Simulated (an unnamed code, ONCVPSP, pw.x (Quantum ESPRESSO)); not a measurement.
pw.x on bcc As: one setting changed

Potential: optimised norm-conserving Vanderbilt (ONCV), ONCVPSP 4.0.1.1 (patched build), LDA (Perdew-Wang 92); core [Ar] 3d10, reference 4s2 4p3; waves: 4s: rc 1.65 bohr, ncon 3, nbas 7, qcut 4.9 1/bohr, 1 projector; 4p: rc 2.98 bohr, ncon 4, nbas 8, qcut 4.3 1/bohr, 2 projectors, debl 3.3 Ha; d scattering state at 0.15 Ha: rc 2.15 bohr, ncon 4, nbas 8, qcut 4.1 1/bohr, 2 projectors, debl 2.5 Ha; local part: polynomial inside 1.30 bohr (lpopt 5, dvloc0 0 Ha); core correction: Teter function fitted to the true core (icmod 2), fcfact 0.5.

The reference run (k-mesh 14³, cutoffs 50/200 Ry, Fermi–Dirac 0.01 Ry, mixing_beta 0.4, conv_thr 1e-9, no spin) gives -1.11 GPa at 17.854 Å³/atom, where all-electron LAPW gives 0.14 GPa. This run, with its own iteration cap, changes input_dft to pbee, a wrong or extreme entry chosen on purpose.

```
&control
  calculation='scf', prefix='x', pseudo_dir='./', outdir='./tmp', tstress=.true., disk_io='none'
/
&system
  ibrav=0, nat=1, ntyp=1, ecutwfc=50, ecutrho=200, nbnd=9,
  occupations='smearing', smearing='fd', degauss=0.01, input_dft='pbee'
/
&electrons
  conv_thr=1e-09, mixing_beta=0.4, electron_maxstep=70
/
ATOMIC_SPECIES
As 1.0 As.UPF
CELL_PARAMETERS angstrom
  -1.64648778 1.64648778 1.64648778
  1.64648778 -1.64648778 1.64648778
  1.64648778 1.64648778 -1.64648778
ATOMIC_POSITIONS crystal
As 0.0000 0.0000 0.0000
K_POINTS automatic
14 14 14 0 0 0
```

```bash
pw.x < As.scf.in > As.scf.out
```

**Question.** How does the run end?

**Answer.** It converges in 7 iterations; the free energy moves by +109.59 eV/atom and the pressure by +102.79 GPa. The name is a misspelling that pw.x reads only in part, so most of exchange and correlation is missing and the result is not meaningful.

```
Exchange-correlation= PBEE
     Message from routine setup:
     using ibrav=0 with symmetry is DISCOURAGED, use correct ibrav instead
     lattice parameter (alat)  =       5.3891  a.u.
     unit-cell volume          =     120.4848 (a.u.)^3
     number of electrons       =         5.00
     number of Kohn-Sham states=            9
     kinetic-energy cutoff     =      50.0000  Ry
     charge density cutoff     =     200.0000  Ry
     scf convergence threshold =      1.0E-09
     Exchange-correlation= PBEE
     number of k points=   104  Fermi-Dirac smearing, width (Ry)=  0.0100
     iteration #  1     ecut=    50.00 Ry     beta= 0.40
     total energy              =      -9.26636460 Ry
     estimated scf accuracy    <       0.06687185 Ry
     iteration #  2     ecut=    50.00 Ry     beta= 0.40
     total energy              =      -9.25902682 Ry
     estimated scf accuracy    <       0.01325634 Ry
     iteration #  3     ecut=    50.00 Ry     beta= 0.40
     total energy              =      -9.26158355 Ry
     estimated scf accuracy    <       0.00002842 Ry
     iteration #  4     ecut=    50.00 Ry     beta= 0.40
     c_bands:  1 eigenvalues not converged
     total energy              =      -9.26161005 Ry
     estimated scf accuracy    <       0.00000062 Ry
     iteration #  5     ecut=    50.00 Ry     beta= 0.40
     total energy              =      -9.26161006 Ry
     estimated scf accuracy    <       0.00000004 Ry
     iteration #  6     ecut=    50.00 Ry     beta= 0.40
     total energy              =      -9.26161007 Ry
     estimated scf accuracy    <          1.6E-09 Ry
     iteration #  7     ecut=    50.00 Ry     beta= 0.40
     the Fermi energy is    21.5932 ev
!    total energy              =      -9.26161007 Ry
     estimated scf accuracy    <          4.3E-11 Ry
     smearing contrib. (-TS)   =      -0.00217291 Ry
     The total energy is F=E-TS. E is the sum of the following terms:
     one-electron contribution =       5.30356616 Ry
     hartree contribution      =       0.12156706 Ry
     xc contribution           =      -0.06405939 Ry
     ewald contribution        =     -14.62051098 Ry
     convergence has been achieved in   7 iterations
          total   stress  (Ry/bohr**3)                   (kbar)     P=     1016.84
     Message from routine punch:
     Nothing written, as per user request (disk_io='none')
```

The run took about 11 s on one core of a shared host (Neoverse-N1, 64 threads, 124 GiB, load 54).

Quantum ESPRESSO was version 7.5.
